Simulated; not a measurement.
# Band structure of TiAs

```
CELL_PARAMETERS angstrom
0.00000 2.88130 2.88130
2.88130 0.00000 2.88130
2.88130 2.88130 0.00000
ATOMIC_POSITIONS crystal
Ti 0.00000 0.00000 0.00000
As 0.25000 0.25000 0.25000
```

Atoms are numbered in the order listed.

The cell was built from the zincblende type and relaxed in the same program, and has space group F-43m; it needn't be a known or the stable phase.

Spin polarisation is left out, and whether a magnetic state lies lower isn't shown here.

Computed with DFT, PBE, all-electron LAPW, scalar-relativistic.

Sampling and basis: a Γ-centred 12×12×12 k mesh, Fermi–Dirac smearing of 0.03 eV, basis error target 1 meV/atom, no spin polarisation.

Points in fractions of the reciprocal vectors of this cell: Γ (0, 0, 0), X (-0.5, -0.5, 0), U (-0.375, -0.375, 0.25), K (-0.375, 0, 0.375), L (0, 0, 0.5), W (-0.5, -0.25, 0.25). The path joins them by straight lines in the order Γ–X–U–K–Γ–L–W–X; legs that retrace an earlier one aren't tabulated. Energies are in eV from the Fermi level.

Q: Metal or insulator at this level of theory?

A: No gap opens: metallic or semimetallic.

Q: Tabulate bands 19 to 23, counted from the lowest band of the run, along the path.

A: 
```tsv
k (1/Å)	point	band 19	band 20	band 21	band 22	band 23
0.00	Γ	-2.52	-2.52	0.39	0.39	2.84
0.27		-2.46	-2.46	0.21	0.45	3.13
0.55		-2.27	-2.27	-0.19	0.61	2.65
0.82		-2.00	-2.00	-0.51	0.77	1.54
1.09	X	-1.84	-1.84	-0.57	0.84	0.87
1.19		-1.91	-1.85	-0.57	0.77	0.80
1.28		-2.11	-1.87	-0.57	0.67	0.71
1.38		-2.40	-1.91	-0.54	0.62	0.67
1.48	U	-2.73	-1.95	-0.46	0.52	0.77
1.64		-2.92	-1.98	-0.41	0.42	0.83
1.81		-3.05	-2.00	-0.39	0.36	0.84
1.98		-2.92	-1.98	-0.41	0.42	0.83
2.14	K	-2.73	-1.95	-0.46	0.52	0.77
2.43		-3.02	-2.09	0.19	0.24	1.08
2.72		-2.54	-2.26	0.14	0.53	1.84
3.01		-2.47	-2.44	0.27	0.40	2.98
3.30	Γ	-2.52	-2.52	0.39	0.39	2.84
3.54		-2.47	-2.47	0.35	0.35	2.95
3.77		-2.36	-2.36	0.34	0.34	2.08
4.01		-2.28	-2.28	0.46	0.46	1.08
4.24	L	-2.25	-2.25	0.58	0.58	0.69
4.44		-2.41	-2.21	0.44	0.55	0.71
4.63		-2.76	-2.10	0.05	0.46	0.77
4.82		-3.05	-2.00	-0.39	0.36	0.84
5.02	W	-3.03	-1.98	-0.59	0.30	0.86
5.15		-2.73	-1.96	-0.59	0.33	0.86
5.29		-2.30	-1.91	-0.58	0.44	0.86
5.42		-1.97	-1.86	-0.58	0.65	0.85
5.56	X	-1.84	-1.84	-0.57	0.84	0.87
```

Timing: the run behind this (2 atoms in its input) needed 35 s of wall time on one thread (processor not recorded). The program was a development build.
